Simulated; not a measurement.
Computed with DFT PBE, scalar-relativistic, plane waves, PAW. All cells share a 420 eV cutoff and Γ-centred k meshes spaced at most about 0.3 Å⁻¹ (about 0.25 or finer for metals, 2π included). No spin polarisation.

These are static total energies at zero pressure.

Problem. Which of these relaxed structures of Cu4Ru is the lowest in energy?
A. Space group P-3m1 (No. 164), trigonal, a = 2.634 Å, c = 20.926 Å. Cu on its first site is surrounded by 12 Cu at 2.56–2.63 Å; Cu on its second site is surrounded by 12 Cu at 2.56–2.63 Å; Cu on its third site is surrounded by 9 Cu at 2.57–2.63 Å and 3 Ru at 2.68 Å; around Ru lie 9 Ru at 2.59–2.63 Å and 3 Cu at 2.68 Å; 1 more site not described.
B. Space group P-3m1 (No. 164), trigonal, a = 2.631 Å, c = 31.347 Å. Cu on its first site has 12 Cu at 2.55–2.63 Å; around Cu on its second site lie 12 Cu at 2.55–2.63 Å; Cu on its third site is surrounded by 9 Cu at 2.56–2.63 Å and 3 Ru at 2.69 Å; Ru on a site of symmetry 3m has 9 Ru at 2.63–2.65 Å and 3 Cu at 2.69 Å; 4 more sites not described.

Solution. B. The other, A, lies 15 meV/atom higher. Counting all near atoms (those within 1.25 times the shortest distance at each site): B has Cu 12, Ru 12; A has Cu 12, Ru 12. Both come from invented guesses. Even the lowest of the cells shown lies +0.06 eV/atom against the elements.

The k mesh leaves some 4 meV/atom of noise in the energy of each metallic cell. Cells relaxed within their symmetry can be saddle points. Some types were kept out of the candidates beforehand, so the set may lack a known form.
